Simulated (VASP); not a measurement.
# GaAs: relaxation of the cell

GaAs, F-43m (no. 216), 2 atoms in the cell. MS2; PAW potentials As, Ga_d (PBE set).

The cell is changed on purpose: volume scaled by 1.03.

What the run is for: cell; Relaxation passes: 3.

## Input

INCAR.step1:
```
METAGGA  = MS2            # meta-GGA
ISMEAR   = 0              # smearing method
SIGMA    = 0.03           # smearing width, eV
LWAVE    = F              # write WAVECAR
LCHARG   = F              # write CHGCAR
NSW      = 80             # ionic steps
PREC     = Accurate       # precision mode
LASPH    = T              # aspherical terms in the spheres
LREAL    = F              # projectors in reciprocal space
ALGO     = Normal         # electronic algorithm
EDIFF    = 1E-7           # SCF threshold, eV
NELM     = 120            # most SCF steps
GGA_COMPAT= F            
IBRION   = 2              # ionic algorithm
ISIF     = 3              # what is computed and relaxed
EDIFFG   = -0.002         # ionic threshold
NELMIN   = 4            
ENCUT    = 750            # plane-wave cutoff, eV
EFERMI   = MIDGAP       
LMIXTAU  = T            
KPAR     = 2            
POTIM    = 0.5            # step
```

INCAR.step4, as INCAR.step1 but for:
```
- NSW = 80
- IBRION = 2
- ISIF = 3
- EDIFFG = -0.002
- NELMIN = 4
- POTIM = 0.5
+ ISIF = 2
```

KPOINTS:
```
Automatic mesh
0
Gamma
  8 8 8
  0 0 0
```

POSCAR.step1:
```
GaAs
1.0
    0.0000000000      2.8548404342      2.8548404342
    2.8548404342      0.0000000000      2.8548404342
    2.8548404342      2.8548404342      0.0000000000
As Ga
1 1
Direct
    0.7500000000      0.7500000000      0.7500000000
    0.0000000000      0.0000000000      0.0000000000
```

Commands (each step's output is kept before the next begins):
```
cat potpaw_PBE.64/As/POTCAR potpaw_PBE.64/Ga_d/POTCAR > POTCAR
cp INCAR.step1 INCAR
cp POSCAR.step1 POSCAR
mpirun -np 2 vasp_std > vasp.out
cp CONTCAR POSCAR
mpirun -np 2 vasp_std > vasp.out
cp CONTCAR POSCAR
mpirun -np 2 vasp_std > vasp.out
cp CONTCAR POSCAR
cp INCAR.step4 INCAR
mpirun -np 2 vasp_std > vasp.out
```

## Result

- Volume (A^3): 45.036
- Pressure left (GPa): 0.00
- Ionic steps: 9
- SCF steps in all: 175

Ionic steps, the passes one after another, each with its plane waves set up anew:

| Step | Energy (eV) | Volume (A^3/atom) | Pressure (GPa) | SCF steps |
|---|---|---|---|---|
| 1 | -10.70605 | 23.2673 | -1.94 | 27 |
| 2 | -10.71713 | 22.3298 | 0.62 | 15 |
| 3 | -10.71749 | 22.4732 | 0.14 | 15 |
| 4 | -10.71741 | 22.5255 | -0.02 | 14 |
| 5 | -10.71744 | 22.5108 | 0.03 | 11 |
| 6 | -10.71742 | 22.5222 | -0.02 | 9 |
| 7 | -10.71743 | 22.5178 | 0.01 | 9 |
| 8 | -10.71703 | 22.5178 | -0.00 | 25 |
| 9 | -10.71703 | 22.5178 | -0.00 | 25 |

The volume after each pass is 22.5178, 22.5178, 22.5178 A^3/atom.

VASP 6.6.1 took 419 s on 2 cores (Intel Xeon Platinum 8488C (Sapphire Rapids)), a shared host.
